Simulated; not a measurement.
# Charge transition levels of Cu started on a Ba site in cubic perovskite BaTiO3

Supercell of 40 atoms (a = 7.940 Å, b = 7.940 Å, c = 7.940 Å, α = 90.00°, β = 90.00°, γ = 90.00°), the single k point (¼, ¼, ¼) without its symmetry partners, the program with PAW and plane waves, without spin–orbit coupling. Each charge state was relaxed with PBEsol; where several starts ran, each row takes the lowest. The valence top and gap of the host come from its small cell on a dense mesh, with the band extrema sought between the mesh points, lined up by the mean potential. Energies hold the monopole and alignment terms (assumed dielectric constant 300) and put the Fermi level at the host's valence top.

PBEsol (host gap 1.81 eV):

| charge | energy less that of q = +1 (eV) | moment (μB) | nearest atoms to the placed atom or the middle of the vacant sites (Å) |
| --- | --- | --- | --- |
| +1 | 0.000 | 0 (no spin) | O 1.85, O 1.85, O 1.85, O 1.85, Ba 2.82, Ti 2.90 |
| 0 | 0.573 | 1.0 | O 1.96, O 1.96, O 1.98, O 1.98, Ti 2.85, Ba 2.86 |
| −1 | 2.069 | 0 (no spin) | O 2.07, O 2.08, O 2.11, O 2.43, Ti 2.88, Ti 2.92 |

Task: Where do the PBEsol transition levels lie? A level (q/q′) is [E(q′) − E(q)]/(q − q′).

Result: Among the charges computed, from the valence top: (+1/0) at 0.57 eV; (0/−1) at 1.50 eV.

Semilocal functionals tend to spread a hole or an electron that a hybrid traps.

Each state relaxed from few starts and may have missed a lower structure; the structure can change with the charge, also beyond the atoms listed.

The alignment term reaches 0.44 eV here, and the levels are uncertain by a good part of that.

The ideal cubic host may itself distort around the defect, which enters these energies.

Cu replacing Ba is amphoteric among the charges computed: the donor level lies in the lower part of the gap and the acceptor level in the upper part, with the neutral state favoured between them. Since Cu²⁺ is isovalent with Ba²⁺, the neutral defect is naturally read as d⁹, in line with its moment of 1.0 μB. On these values it would trap carriers rather than supply them.

The shortest Cu–O contacts lengthen from 1.85 Å in the positive state to 1.96–1.98 Å in the neutral one and at least 2.07 Å in the negative one. This suggests that the added electrons enter a Cu 3d–O 2p σ-antibonding orbital, taking Cu from formal Cu³⁺ towards Cu⁺. All these contacts are far too short for a cation centred in the large Ba cage, so the small Cu ion has probably moved well off-centre to bond with a few oxygens. The positive state's low-spin d⁸ configuration is imposed, and a more stable triplet would raise the donor level.

Wall time of the runs: PBEsol single point (7 runs), 1.1 to 19 s each on 2 to 8 threads, plus one NVIDIA GB200 or GB300 GPU for 3 of the runs; PBEsol relaxation (3 runs, 40 atoms), 61 s to 3.2 min each on 7 threads. They ran on 2 to 8 threads of AMD EPYC 7R13 or Arm Neoverse V2 (where recorded), plus one NVIDIA GB200 or GB300 GPU for 3 of the runs. Launch command of the longest: `dft run in.yaml --threads 7 --pin off --max-ram 13300MiB --runs-dir r --events-out ev --progress --plain`. The times give a sense of scale, and aren't a controlled comparison. Some machines were shared, so the times are rough. The program was a development build.
